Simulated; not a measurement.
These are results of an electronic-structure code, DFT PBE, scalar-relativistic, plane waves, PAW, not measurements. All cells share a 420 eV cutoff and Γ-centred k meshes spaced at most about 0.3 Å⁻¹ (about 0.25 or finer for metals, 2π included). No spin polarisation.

Temperature and zero-point effects are left out.

**Question.** Which of these relaxed structures of Si₆Sn is the lowest in energy?
A.

```cif
data_structure
_symmetry_space_group_name_H-M 'P6/m'
_symmetry_Int_Tables_number 175
_cell_length_a 7.3235
_cell_length_b 7.3235
_cell_length_c 2.6186
_cell_angle_alpha 90.000
_cell_angle_beta 90.000
_cell_angle_gamma 120.000
_cell_volume 121.63
loop_
_atom_site_label
_atom_site_type_symbol
_atom_site_symmetry_multiplicity
_atom_site_Wyckoff_symbol
_atom_site_fract_x
_atom_site_fract_y
_atom_site_fract_z
_atom_site_occupancy
Si1 Si 6 j 0.30863 0.45269 0.00000 1
Sn1 Sn 1 a 0.00000 0.00000 0.00000 1
```

B.

```cif
data_structure
_symmetry_space_group_name_H-M 'Im-3m'
_symmetry_Int_Tables_number 229
_cell_length_a 6.6949
_cell_length_b 6.6949
_cell_length_c 6.6949
_cell_angle_alpha 90.000
_cell_angle_beta 90.000
_cell_angle_gamma 90.000
_cell_volume 300.07
loop_
_atom_site_label
_atom_site_type_symbol
_atom_site_symmetry_multiplicity
_atom_site_Wyckoff_symbol
_atom_site_fract_x
_atom_site_fract_y
_atom_site_fract_z
_atom_site_occupancy
Si1 Si 12 d 0.25000 0.50000 0.00000 1
Sn1 Sn 2 a 0.00000 0.00000 0.00000 1
```

C.

```cif
data_structure
_symmetry_space_group_name_H-M 'P6/mmm'
_symmetry_Int_Tables_number 191
_cell_length_a 5.3744
_cell_length_b 5.3744
_cell_length_c 4.9915
_cell_angle_alpha 90.000
_cell_angle_beta 90.000
_cell_angle_gamma 120.000
_cell_volume 124.86
loop_
_atom_site_label
_atom_site_type_symbol
_atom_site_symmetry_multiplicity
_atom_site_Wyckoff_symbol
_atom_site_fract_x
_atom_site_fract_y
_atom_site_fract_z
_atom_site_occupancy
Si1 Si 6 i 0.50000 0.00000 0.25475 1
Sn1 Sn 1 a 0.00000 0.00000 0.00000 1
```

**Answer.** B. The next of these, C, lies 75 meV/atom higher. Forms: B Im-3m; C P6/mmm; A P6/m. Counting Si atoms around Sn (those within 1.25 times the shortest such distance or 1.15 times the sum of covalent radii, 1.27 where that leaves under three; the shortest distance is added where it exceeds 1.18 times the sum of covalent radii): B has Sn 24 from 3.7 Å; C has Sn 12 from 3.0 Å; A has Sn 6. All come from invented guesses. The lowest form computed isn't among them: it has space group Cmcm (No. 63), 19.4 Å³/atom and lies 111 meV/atom below the best shown. Even the lowest of the cells shown lies +0.32 eV/atom against the elements.

For metals, differences of a few meV/atom aren't resolved. Cells relaxed within their symmetry can be saddle points. Some candidate types were left out of the draw beforehand, so a known form may be missing.
